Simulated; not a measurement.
Notes on Lu₂Si₂O₇

```
Lu Si O
1.0
     3.40426    4.45252    0.00000
     3.40426   -4.45252    0.00000
     1.11753    0.00000   -4.79095
Lu Si O
2 2 7
Direct
  0.30000 0.70000 0.50000
  0.70000 0.30000 0.50000
  0.22200 0.22200 0.06400
  0.77800 0.77800 0.93600
  0.00000 0.00000 0.00000
  0.40300 0.40300 0.76700
  0.59700 0.59700 0.23300
  0.40000 0.10000 0.26900
  0.90000 0.60000 0.73100
  0.60000 0.90000 0.73100
  0.10000 0.40000 0.26900
```

Method: r2SCAN, no spin polarisation; PAW, plane waves to 500 eV, 5×5×6 Γ-centred mesh, fermi-dirac occupations (width 0.1 eV), atoms fixed.

- Band edges: Within 0.7 eV of the edges, the states project mainly on O p (86 %) below the gap and on Lu s (48 %) and O s (20 %) above it.
- Forces: The largest is on Si4 (and as large on other atoms): 3.84 eV/Å, components (-3.55, 0.00, 1.47). It makes 169° with the line to a nearest neighbour, O5 at 1.61 Å, pointing away from it.
- Stress: The pressure is -10.9 GPa (compression positive), so with the atoms held at these fractions the cell would first shrink; the forces are large, so a full relaxation may end otherwise. The principal stresses -14.6, -11.9, -6.1 GPa differ, so its shape would change too.
- Electronic structure: The gap is 4.76 eV, indirect (the least direct gap found is 4.85 eV).
- Formation energy: -3.39 eV an atom against the elements' usual phases (free molecules for gases, crystals otherwise, with no correction for O₂ or N₂), so it is bound against them; other compounds may still compete. Relaxing would lower it.

Origin: a known structure type with other elements, at an estimated volume, so it need not be a known compound. Caveats: atoms or cell far from equilibrium.

Run time: the run behind this (11 atoms in its input) took 60 s of wall time on one thread (processor not recorded). The program was a development build.
